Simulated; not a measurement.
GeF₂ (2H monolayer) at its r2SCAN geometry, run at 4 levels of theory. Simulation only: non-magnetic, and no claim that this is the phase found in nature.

The PBE+SOC input:
```yaml
crystal:
  lattice:
    - [3.3320570901, 0.0, 0.0]
    - [-1.666028545, 2.8856460869, 0.0]
    - [0.0, 0.0, 28.0263887176]
  atoms:
    - { symbol: Ge, position: [0.3333333333, 0.6666666667, 0.321125925] }
    - { symbol: F, position: [0.6666666667, 0.3333333333, 0.3648949373] }
    - { symbol: F, position: [0.6666666667, 0.3333333333, 0.2773569126] }
  periodic: [true, true, false]
kpoints:
  mp_grid: { grid: [12, 12, 1] }
  band_path:
    path:
      - [0.0, 0.0, 0.0]
      - [0.5, 0.0, 0.0]
      - [0.3333333333, 0.3333333333, 0.0]
      - [0.0, 0.5, 0.0]
      - [0.4666666667, 0.0666666667, 0.0]
    npoints: 1
hamiltonian:
  xc: pbe
scf:
  occupations: { method: fixed }
  n_extra_bands: 8
magnetization:
  noncollinear: true
  spin_orbit: true
output:
  forces: true
  stress: true
  eigenvalues: true
  write_density: true
  write_potential: true
  elf: true
  volumetric_format: npy
```

Main results, then, where recorded, the levels near the gap in eV from the Fermi energy (columns number the bands from 0), one row a point of the path (Γ, M, K, M, M–K (0.20)):
```
Crystal: 3 atoms, lattice volume = 269.478 Å³
Symmetry: 12 space group operations + 12 with time reversal
Magnetic group: BNS 187.210 (UNI 1440)
```
```
Basis set: ecut = 420 eV, 5361 PW (Γ)
k-points: 19 of 144 (time reversal used)
SCF converged after 8 iterations
Free energy (F): -5911.309235 eV
Fermi energy:    -7.711146 eV
--- Forces (eV/Å), atoms counted from 1 ---
  atom   1  Ge      0.00000      0.00000      0.00000
  atom   2  F       0.00000      0.00000      0.22742
  atom   3  F       0.00000      0.00000    -0.22742
--- 2D stress c σ (N/m, compression-positive) ---
        1.235139       0.000000       0.000000
        0.000000       1.235139       0.000000
        0.000000       0.000000       0.000000
  P = ½ c Tr σ = 1.2351 N/m
```
```tsv
band_20	band_21	band_22	band_23	band_24	band_25	band_26	band_27	band_28	band_29	band_30	band_31	band_32	band_33
-2.819	-2.819	-2.777	-2.777	-2.332	-2.332	-1.915	-1.915	3.110	3.110	6.837	6.837	7.095	7.095
-3.901	-3.901	-2.986	-2.986	-2.124	-2.124	-0.437	-0.437	2.823	2.823	5.871	5.871	6.791	6.791
-4.050	-4.018	-3.448	-3.414	-2.101	-2.100	-0.031	0.000	3.323	3.402	5.423	5.625	6.244	6.246
-3.901	-3.901	-2.986	-2.986	-2.124	-2.124	-0.437	-0.437	2.823	2.823	5.871	5.871	6.791	6.791
-3.982	-3.976	-3.028	-3.022	-2.122	-2.121	-0.390	-0.379	2.868	2.879	5.897	5.908	6.628	6.676
```

PBE+SOC gives an indirect gap of 2.82 eV, from K to M; the least direct gap is 3.25 eV at M–K (0.20 of the way from M).

HSE06. Against the first input these blocks differ (the band path and keys that only write files left aside):
```yaml
kpoints:
  mp_grid: { grid: [6, 6, 1] }
hamiltonian:
  xc: hse06
scf:
  occupations: { method: fixed }
  n_extra_bands: 4
```
(magnetization left out)

```
Basis set: ecut = 420 eV, 5361 PW (Γ)
k-points: 7 of 36 (time reversal used)
Exchange kernel: α = 0.2500, screened, ω = 0.2079 Å⁻¹, Wigner–Seitz truncation, v(0) = 1045.4037 eV·Å³, q-mesh 6×6×1
hybrid outer 1: dexx = +1.309e-2 eV, tail = 9.25e-5 eV
hybrid outer 2: dexx = +6.336e-7 eV, tail = 2.97e-8 eV, Δε = 2.43e-3 eV, ΔF = 1.66e-2 eV/Å
hybrid outer 3: dexx = +2.833e-10 eV, tail = 4.09e-10 eV, Δε = 1.15e-4 eV, ΔF = 2.79e-4 eV/Å
hybrid SCF converged: 3 outer / 13 inner (+3 warm-up)
Free energy (F): -5911.131661 eV
Fermi energy:    -8.604301 eV
--- Forces (eV/Å), atoms counted from 1 ---
  atom   1  Ge      0.00000      0.00000      0.00000
  atom   2  F       0.00000      0.00000    -0.07253
  atom   3  F       0.00000      0.00000      0.07253
--- 2D stress c σ (N/m, compression-positive) ---
        0.448113       0.000000       0.000000
        0.000000       0.448113       0.000000
        0.000000       0.000000       0.000000
  P = ½ c Tr σ = 0.4481 N/m
```
```tsv
band_10	band_11	band_12	band_13	band_14	band_15	band_16
-3.445	-3.445	-3.075	-2.255	4.343	8.335	8.427
-4.593	-3.651	-2.862	-0.445	3.848	7.284	8.233
-4.706	-4.119	-2.839	0.000	4.448	6.843	7.669
-4.593	-3.651	-2.862	-0.445	3.848	7.284	8.233
-4.679	-3.691	-2.860	-0.392	3.904	7.320	8.075
```

With HSE06 the valence top lies at K and the conduction bottom at M, 3.85 eV higher; the smallest vertical gap, at M, is 4.29 eV. The mean stress, +0.4 N/m, is small, and the program warns that its thresholds are loose for a hybrid's stress.

Problem. In the first input these blocks are replaced (the band path and keys that only write files left aside):
```yaml
kpoints:
  mp_grid: { grid: [6, 6, 1] }
hamiltonian:
  xc: hse06
output:
  eigenvalues: true
```
What comes out?

Solution.
```
Basis set: ecut = 420 eV, 5361 PW (Γ)
k-points: 7 of 36 (time reversal used)
Exchange kernel: α = 0.2500, screened, ω = 0.2079 Å⁻¹, Wigner–Seitz truncation, v(0) = 1045.4037 eV·Å³, q-mesh 6×6×1
hybrid outer 1: dexx = +1.266e-2 eV, tail = 1.13e-4 eV
hybrid outer 2: dexx = +1.150e-6 eV, tail = 3.53e-8 eV, Δε = 1.00e-2 eV
hybrid SCF converged: 2 outer / 9 inner (+4 warm-up)
Free energy (F): -5910.451886 eV
Fermi energy:    -8.584705 eV
```
```tsv
band_20	band_21	band_22	band_23	band_24	band_25	band_26	band_27	band_28	band_29	band_30	band_31	band_32	band_33
-3.490	-3.490	-3.440	-3.440	-3.093	-3.093	-2.274	-2.274	4.319	4.319	8.276	8.276	8.307	8.307
-4.613	-4.613	-3.670	-3.670	-2.882	-2.882	-0.463	-0.463	3.826	3.826	7.254	7.254	8.222	8.222
-4.745	-4.706	-4.159	-4.117	-2.859	-2.858	-0.037	0.000	4.389	4.465	6.714	6.915	7.656	7.658
-4.613	-4.613	-3.670	-3.670	-2.882	-2.882	-0.463	-0.463	3.826	3.826	7.254	7.254	8.222	8.222
-4.701	-4.696	-3.713	-3.706	-2.880	-2.880	-0.417	-0.405	3.877	3.887	7.282	7.293	8.042	8.091
```
With HSE06+SOC the valence top lies at K and the conduction bottom at M, 3.83 eV higher; the smallest vertical gap, at M–K (0.20 of the way from M), is 4.28 eV.

PBE0. Against the first input these blocks differ (the band path and keys that only write files left aside):
```yaml
kpoints:
  mp_grid: { grid: [6, 6, 1] }
hamiltonian:
  xc: pbe0
scf:
  occupations: { method: fixed }
  n_extra_bands: 4
```
(magnetization left out)

```
Basis set: ecut = 420 eV, 5361 PW (Γ)
k-points: 7 of 36 (time reversal used)
Exchange kernel: α = 0.2500, full range, Wigner–Seitz truncation, v(0) = 15378.4826 eV·Å³, q-mesh 6×6×1
hybrid outer 1: dexx = +1.789e-2 eV, tail = 1.16e-4 eV
hybrid outer 2: dexx = +1.515e-6 eV, tail = 3.85e-8 eV, Δε = 4.89e-3 eV, ΔF = 2.09e-2 eV/Å
hybrid outer 3: dexx = +6.082e-10 eV, tail = 7.84e-10 eV, Δε = 6.73e-5 eV, ΔF = 4.25e-4 eV/Å
hybrid SCF converged: 3 outer / 14 inner (+3 warm-up)
Free energy (F): -5911.367056 eV
Fermi energy:    -9.001899 eV
--- Forces (eV/Å), atoms counted from 1 ---
  atom   1  Ge      0.00000      0.00000      0.00000
  atom   2  F       0.00000      0.00000    -0.07942
  atom   3  F       0.00000      0.00000      0.07942
--- 2D stress c σ (N/m, compression-positive) ---
        0.425877       0.000000       0.000000
        0.000000       0.425877       0.000000
        0.000000       0.000000       0.000000
  P = ½ c Tr σ = 0.4259 N/m
```
```tsv
band_10	band_11	band_12	band_13	band_14	band_15	band_16
-3.457	-3.457	-3.095	-2.278	5.092	8.911	9.080
-4.613	-3.665	-2.879	-0.450	4.593	8.051	9.006
-4.732	-4.137	-2.855	0.000	5.207	7.604	8.439
-4.613	-3.665	-2.879	-0.450	4.593	8.051	9.006
-4.700	-3.705	-2.877	-0.396	4.650	8.087	8.847
```

PBE0 gives an indirect gap of 4.59 eV, from K to M; the least direct gap is 5.04 eV at M. The mean stress, +0.4 N/m, is small, and the program warns that its thresholds are loose for a hybrid's stress.

The hybrids run on coarser meshes, which limits their stresses and small splittings of levels.

Totals of different functionals, or with and without spin-orbit coupling, can't be compared.

Only the levels marked +SOC include spin-orbit coupling.

The meshes of the hybrids are coarse, so their gaps aren't converged to the digits shown.

For some runs the program warns that the potential is rough where the density is thin, which bears on empty states near the vacuum.

Cost: 7 timed runs behind this (inputs of 3 atoms) needed 5.6 to 71 s of wall time each (median 31 s), on 2 threads of AMD EPYC 7R13 (Zen 3), plus one NVIDIA H100 GPU for 6 of the runs. For example: PBE band structure, 5.6 s on 2 threads; r2SCAN relaxation, 27 s on one NVIDIA H100 GPU, with 2 threads; PBE0 single point, 31 s on one NVIDIA H100 GPU, with 2 threads; HSE06 single point, 40 s on one NVIDIA H100 GPU, with 2 threads; PBE relaxation, 58 s on one NVIDIA H100 GPU, with 2 threads. This isn't a like-for-like benchmark. The hosts were shared, and the program was a development build.
